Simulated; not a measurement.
The calculation used DFT PBE, scalar-relativistic, plane waves, PAW. All cells share a 420 eV cutoff and Γ-centred k meshes spaced about 0.3 Å⁻¹ or finer (0.25 for metals, 2π included). No spin polarisation.

This relaxed Ca₃TlRh cell comes from a structure search over trial cells.

```xyz
10
Lattice="7.8545 0.0000 0.0000 -3.9272 6.8022 0.0000 0.0000 0.0000 5.6685" Properties=species:S:1:pos:R:3 pbc="T T T"
Ca    3.9272    4.3967    4.2514
Ca    2.0832    1.2027    4.2514
Ca    5.7713    1.2027    4.2514
Ca    0.0000    2.4055    1.4171
Ca    1.8440    5.5994    1.4171
Ca   -1.8440    5.5994    1.4171
Tl    3.9272    2.2674    1.4171
Tl    0.0000    4.5348    4.2514
Rh    0.0000    0.0000    0.0000
Rh    0.0000    0.0000    2.8342
```

Wave vectors count in units of this cell's reciprocal vectors.

Task: Does it survive phonon and random-displacement tests?

Result: No. The phonons at Γ go imaginary, to 53i cm⁻¹ at q = (0.00, 0.00, 0.00). (Phonon run: 6×6×6 k mesh, Gaussian smearing of 0.10 eV.) With atoms moved at random and symmetry off, it falls by 33 meV/atom into P6_3/m (No. 176). Conventional cell: a = 8.259 Å, c = 5.024 Å. Ca has 2 Rh at 2.97 Å, 3 Tl at 3.38–3.41 Å and 4 Ca at 3.68 Å; Tl is surrounded by 9 Ca at 3.38–3.41 Å; around Rh lie 2 Rh at 2.51 Å and 6 Ca at 2.97 Å.

```xyz
10
Lattice="8.2594 0.0000 0.0000 -4.1297 7.1528 0.0000 0.0000 0.0000 5.0242" Properties=species:S:1:pos:R:3 pbc="T T T"
Ca    3.3748    4.5653    1.2561
Ca    2.6183    0.6400    1.2561
Ca    6.3960    1.9475    1.2561
Ca    0.7549    2.5875    3.7682
Ca    1.5114    6.5128    3.7682
Ca   -2.2663    5.2053    3.7682
Tl    4.1297    2.3843    3.7682
Tl    0.0000    4.7686    1.2561
Rh    0.0000    0.0000    2.5121
Rh    0.0000    0.0000    0.0000
```

Spin–orbit coupling, which can matter for Tl, is left out. Phonons of metals hang on the k mesh and the smearing.

Wall time of the runs, where recorded: PBE cell relaxation (2 runs, 10 atoms), 5 to 6.6 min each on one thread; PBE phonon run, 12 min on 3 threads. They ran on Intel Xeon at 2.7 GHz. Launch command of the longest: `dft run input.yaml --threads 3 --pin off --max-ram 7680MiB --backend cpu --events-out ev --progress --plain --runs-dir out`. This isn't a like-for-like benchmark. The hosts were shared with other jobs. The program was a development build.
